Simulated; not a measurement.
The calculation used DFT PBE, scalar-relativistic, plane waves, PAW. All cells share a 420 eV cutoff and Γ-centred k meshes spaced about 0.3 Å⁻¹ or finer (0.25 for metals, 2π included). No spin polarisation.

These are static total energies at zero pressure.

Compare these two cells of Si4Cl, each relaxed at this level.

A.

```
Si Cl
1.0
    -2.20468    2.20468    4.60612
     2.20468   -2.20468    4.60612
     2.20468    2.20468   -4.60612
Si Cl
4 1
Direct
  0.25000 0.75000 0.50000
  0.75000 0.25000 0.50000
  0.37237 0.37237 0.00000
  0.62763 0.62763 0.00000
  0.00000 0.00000 0.00000
```

B.

```
Si Cl
1.0
     3.88237    0.00000    0.00000
    -1.94119    3.36223    0.00000
     0.00000    0.00000   17.92199
Si Cl
8 2
Cartesian
  0.0000 2.2415 12.8177
  1.9412 1.1207 5.1043
  1.9412 1.1207 15.9543
  1.9412 1.1207 13.5838
  0.0000 0.0000 1.1834
  0.0000 0.0000 16.7386
  0.0000 2.2415 1.9677
  0.0000 2.2415 4.3382
  0.0000 2.2415 10.7410
  1.9412 1.1207 7.1810
```

Question: Which is lower in energy, and by how much?

Answer: B is lower, by 0.38 eV/atom. A has space group I4/mmm (No. 139), 17.9 Å³/atom and no gap on its mesh; B has space group P-3m1 (No. 164), 23.4 Å³/atom and a gap of 0.88 eV. Counting Si atoms around Cl (those within 1.25 times the shortest such distance or 1.15 times the sum of covalent radii, 1.27 where that leaves under three; the shortest distance is added where it exceeds 1.18 times the sum of covalent radii), A has Cl 18 from 3.2 Å and B has Cl 1. A holds Si–Si bonds in all directions (shortest 2.35 Å); B holds Si–Si nets (shortest 2.37 Å). In A, around Si on a site of symmetry -4m2 lie 4 Si at 2.48 Å, 4 Si at 3.12 Å and 4 Cl at 3.19 Å; Si on a site of symmetry 4mm has 5 Si at 2.35–2.48 Å and 5 Cl at 3.33–3.43 Å; Cl is surrounded by 18 Si at 3.19–3.43 Å (long against covalent radii, as for large ions). In B, Si on its first site is surrounded by 1 Cl at 2.08 Å and 3 Si at 2.37 Å; Si on its second site has 4 Si at 2.37 Å; Cl has 1 Si at 2.08 Å; 2 more sites not described. Both come from trial cells of a structure search.

No dispersion correction is applied, so the spacing and binding between layers, chains or molecules are poorly described (P-3m1), and this can change margins and order among such cells. Kohn–Sham gaps at this level usually fall short of measured ones. With atoms moved at random, B came back. A had no clear such test and can be a saddle point.

Of two of the runs behind this (PBE cell relaxation; inputs of 5 to 10 atoms), the shorter took 19 s of wall time and the longer 58 s, on one thread of Intel Xeon 6975P-C (Granite Rapids). Launch command: `dft run input.yaml --threads 1 --pin off --max-ram 2560MiB --backend cpu --events-out ev --progress --plain --runs-dir out`. The hosts were shared, and the program was a development build.
